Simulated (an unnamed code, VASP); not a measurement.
## Two plane-wave programs on SnO

File INCAR:

```
SYSTEM = SnO
  PREC = Accurate
  ENCUT = 600
  EDIFF = 1E-6
  ISMEAR = -1
  SIGMA = 0.08
  LREAL = .FALSE.
  LASPH = .TRUE.
  NELM = 60
  ALGO = Normal
  ISIF = 3
  LWAVE = .FALSE.
  LCHARG = .FALSE.
  GGA = PE
  IBRION = 2
  NSW = 100
  EDIFFG = -0.005
```

File KPOINTS:

```
Automatic mesh
0
G
  12 12 12
  0 0 0
```

POSCAR

```
SnO
1.0
    0.0000000000      2.2784552067      2.2784552067
    2.2784552067      0.0000000000      2.2784552067
    2.2784552067      2.2784552067      0.0000000000
Sn O
1 1
Direct
    0.0000000000      0.0000000000      0.0000000000
    0.2500000000      0.2500000000      0.2500000000
```

Input for the unnamed code:

```yaml
crystal:
  lattice:
    - [0.0, 2.2784552067, 2.2784552067]
    - [2.2784552067, 0.0, 2.2784552067]
    - [2.2784552067, 2.2784552067, 0.0]
  atoms:
    - { symbol: Sn, position: [0.0, 0.0, 0.0] }
    - { symbol: O, position: [0.25, 0.25, 0.25] }
kpoints:
  mp_grid: { grid: [12, 12, 12] }
scf:
  occupations: { method: fermi_dirac, width: 0.08 }
hamiltonian:
  xc: pbe
  pseudopotentials: { kind: paw }
output:
  forces: true
  stress: true
  write_density: true
  write_potential: true
  elf: true
  volumetric_format: npy
relax:
  f_tol: 0.005
  max_steps: 80
  cell: {}
```

Alike in both runs: task relaxation of cell and atoms; functional PBE; k mesh 12 × 12 × 12; occupations fermi-dirac, width 0.08 eV; no spin polarisation.

|  | VASP | unnamed code |
| --- | --- | --- |
| version | VASP 6.6.1 | unnamed code |
| potentials or method | VASP PAW PBE potentials, release 64 (Sn_d, O) | PAW with the unnamed code's default frozen-core files, scalar-relativistic |
| plane-wave cutoff (eV) | 600 | 420 |
| valence electrons in the cell | 20 | 20 |

|  | VASP | unnamed code | unnamed code less VASP |
| --- | --- | --- | --- |
| relaxed volume (Å³/atom) | 20.09 | 20.52 | +0.428 |
| relaxed cell length with the largest relative difference (Å) | 3.844 | 3.872 | +0.0271 |
| energy change over the relaxation (meV/atom) | -1642 | -1642 | +0.6 |

Caveats: the volume moved by over 15 % (VASP).

Cost of the runs:

- unnamed code: 35 s of wall time on 1 thread of an Arm Neoverse V1, started by `dft run input.yaml --threads 1 --pin off --max-ram 2048MiB --backend cpu --events-out ev --progress --plain --runs-dir out`.

Each time is that of a single run on a shared host, so it is rough. The unnamed code's time covers its whole relaxation, of 11 steps. The unnamed code was a development build. These times show the scale of the cost.
